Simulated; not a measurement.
Theory: DFT PBE, scalar-relativistic, plane waves, PAW. All cells share a 420 eV cutoff and Γ-centred k meshes spaced at most about 0.3 Å⁻¹ (about 0.25 or finer for metals, 2π included). No spin polarisation.

Each guess is relaxed in cell and atoms at zero pressure, on a coarse mesh first where it starts far from rest and then on a converged one. The steps can't lower the symmetry of the start, but it can rise. Energies are static (0 K, no zero-point motion).

Two unrelaxed guesses for ZnSi3N:

A.

```
Zn Si N
1.0
     4.07532    0.00000    0.00000
     0.00000    4.07532    0.00000
     0.00000    0.00000    4.07532
Zn Si N
1 3 1
Direct
  0.00000 0.00000 0.00000
  0.00000 0.50000 0.50000
  0.50000 0.50000 0.00000
  0.50000 0.00000 0.50000
  0.50000 0.50000 0.50000
```

B.

```
Zn Si N
1.0
     4.29311    0.00000    0.00000
    -2.14656    3.71795    0.00000
     0.00000    0.00000    5.39428
Zn Si N
1 3 1
Direct
  0.66667 0.33333 0.00000
  0.33333 0.66667 0.50000
  0.33333 0.66667 0.00000
  0.00000 0.00000 0.50000
  0.66667 0.33333 0.50000
```

Problem. Do they relax into the same structure? If not, which is lower?

Solution. No. A ends lower, by 244 meV/atom. A: Pm-3m at 13.5 Å³/atom → Pm-3m (antiperovskite type) at 13.6 Å³/atom; B: P-6m2 at 17.2 Å³/atom → P-6m2 at 14.9 Å³/atom. The shortest distance is 2.04 Å (Si–N) in the end of A and 2.41 Å (Si–N, Zn–Si and Si–Si) in the end of B. The end of B holds Si–Si bonds in all directions (shortest 2.41 Å); in the end of A the shortest Si–Si distance is 2.89 Å. End of A. Conventional cell: a = 4.081 Å. Zn is surrounded by 12 Si at 2.89 Å; Si has 2 N at 2.04 Å, 4 Zn at 2.89 Å and 8 Si at 2.89 Å; N has 6 Si at 2.04 Å. End of B. Conventional cell: a = 4.178 Å, c = 4.922 Å. Around Zn lie 3 Si at 2.41 Å and 2 N at 2.46 Å; Si on its first site is surrounded by 3 N at 2.41 Å and 5 Si at 2.41–2.46 Å; N is surrounded by 6 Si at 2.41 Å and 2 Zn at 2.46 Å; 2 more sites not described.

Ends held by symmetry can be saddle points. Neither end is the lowest form computed: that has space group R3m (No. 160) and lies 0.51 eV/atom below the better end. Even the lowest of the cells shown lies +0.71 eV/atom against the elements. Some candidate types were left out of the draw beforehand, so a known form may be missing.
